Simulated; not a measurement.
ZrS₂ as a single layer and stacked, in a plane-wave code: the sheet was relaxed with r2SCAN, the bulk with r2SCAN+rVV10. The cells were built from prototypes, so some may not be known phases; no magnetic order is allowed.

- 1T monolayer: the sheet's in-plane cell has a = 3.693 Å, b = 3.693 Å (γ = 120.0°), and its outermost atoms lie 2.87 Å apart along the normal. Zr has 6 S at 2.57 Å; S has 3 Zr at 2.57 Å.
- CdI2 type: space group P-3m1 (No. 164), trigonal; a = 3.674 Å, c = 5.857 Å in the conventional setting, 22.83 Å³ an atom. Around Zr lie 6 S at 2.57 Å; around S lie 3 Zr at 2.57 Å.
- CdCl2 type: space group R-3m (No. 166), trigonal; a = 3.679 Å, c = 17.968 Å in the conventional setting, 23.40 Å³ an atom. Around Zr lie 6 S at 2.57 Å; around S lie 3 Zr at 2.57 Å.

Bulk gaps (eV; d direct, i indirect): CdI2 type: r2SCAN 1.18 i ((-0.089, 0.042, 0) → L), HSE06 1.67 i ((-0.089, 0.042, 0) → L), PBE0 2.35 i ((-0.089, 0.042, 0) → L), PBE+SOC 0.87 i ((-0.089, 0.042, 0) → L); CdCl2 type: r2SCAN 1.11 i (Γ–S₀ (0.18) → F), HSE06 1.59 i (Γ–S₀ (0.18) → F), PBE0 2.27 i (Γ–S₀ (0.18) → F), PBE+SOC 0.81 i (Γ–S₀ (0.18) → F).

Q: What happens to the gap in the single layer?

A: r2SCAN 1.59 i (Γ → M), HSE06 2.08 i (Γ → M), PBE0 2.76 i (Γ → M), PBE+SOC 1.21 i (Γ → M) eV. With r2SCAN that is +0.41 eV against CdI2 type. With HSE06 that is +0.41 eV against CdI2 type. With PBE0 that is +0.41 eV against CdI2 type. With PBE+SOC that is +0.34 eV against CdI2 type.

Q: How does the in-plane lattice length compare?

A: 3.693 Å in the sheet, 3.674 Å in CdI2 type, 3.679 Å in CdCl2 type (the functionals differ).

Only the levels marked +SOC include spin-orbit coupling.

Where an edge lies off the special points, it is a point of the mesh or the k point where a search put PBE's edge or least direct gap, reused for the other functionals, whose own edges may lie a little apart.

Coordinates of k points refer to the reciprocal vectors of the primitive cell of the runs.

The meshes of the hybrids are coarse, so their gaps aren't converged to the digits shown.

Time and hardware: 23 timed runs behind this (inputs of 3 atoms) needed 1.8 s to 6.3 min of wall time each (median 19 s), on 2 to 4 threads of various AMD EPYC and Arm Neoverse processors, plus one NVIDIA H100 GPU for 5 of the runs. For example: PBE band structure (3 runs), 1.8 to 6.6 s each on 2 to 4 threads; r2SCAN+rVV10 relaxation (2 runs), 22 to 92 s each on 2 to 4 threads. Launch command of the longest: `dft run input.yaml --threads 2 --pin off --max-ram 2211MiB --backend cpu --events-out ev --progress --plain --runs-dir out`. The times give a sense of scale, and aren't a controlled comparison. The hosts were shared, so the times are rough. The program was a development build.
